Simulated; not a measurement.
PtSeTe (Janus 1T monolayer) was relaxed with 5 functionals, cell and atoms free, the symmetry of the start kept (meshes: PBE 6×6×1, r2SCAN 12×12×1, PBEsol 12×12×1, LDA 12×12×1, HSE06 6×6×1). Computed, not measured; no magnetism was allowed, and whether the structure is a known phase isn't checked.

The HSE06 result:
```
CELL_PARAMETERS angstrom
3.83933 0.00000 0.00000
-1.91966 3.32495 0.00000
0.00000 0.00000 30.29433
ATOMIC_POSITIONS crystal
Pt 0.00000 0.00000 0.29840
Se 0.33333 0.66667 0.34063
Te 0.66667 0.33333 0.25222
```
Periodic in the plane only; c spans the vacuum.

In-plane lattice: a = 3.839 Å, b = 3.839 Å, γ = 120.0°; thickness between the outer nuclei 2.68 Å. Pt has 3 Se at 2.56 Å and 3 Te at 2.62 Å; Se has 3 Pt at 2.56 Å; Te has 3 Pt at 2.62 Å.

Question: How does the cell change with PBEsol?

Answer: a = 3.841 Å; the area differs by +0.1 % from HSE06's. Pt is surrounded by 3 Se at 2.56 Å and 3 Te at 2.62 Å; Se is surrounded by 3 Pt at 2.56 Å; Te is surrounded by 3 Pt at 2.62 Å.

Question: What lattice does LDA give?

Answer: a = 3.811 Å; the area differs by -1.5 % from HSE06's. Around Pt lie 3 Se at 2.54 Å and 3 Te at 2.61 Å; around Se lie 3 Pt at 2.54 Å; around Te lie 3 Pt at 2.61 Å.

Question: Held at the r2SCAN cell, what mean stress do LDA and PBE find, and does its sign point to their own minimum?

Answer: Yes. LDA -2.30 N/m, and its relaxed area is -2.0 % from r2SCAN's; PBE +1.41 N/m, and its relaxed area is +2.4 % from r2SCAN's. Compression counts positive, so a positive stress asks for a larger cell.

Cost: 7 timed runs behind this (inputs of 3 atoms) needed 6.2 s to 2 min of wall time each (median 12 s), on 2 threads of AMD EPYC 7R13 (Zen 3), plus one NVIDIA H100 GPU for 5 of the runs. For example: PBE relaxation, 6.2 s on one NVIDIA H100 GPU, with 2 threads; HSE06 relaxation, 2 min on one NVIDIA H100 GPU, with 2 threads. This isn't a like-for-like benchmark. The hosts were shared with other jobs. The program was a development build.
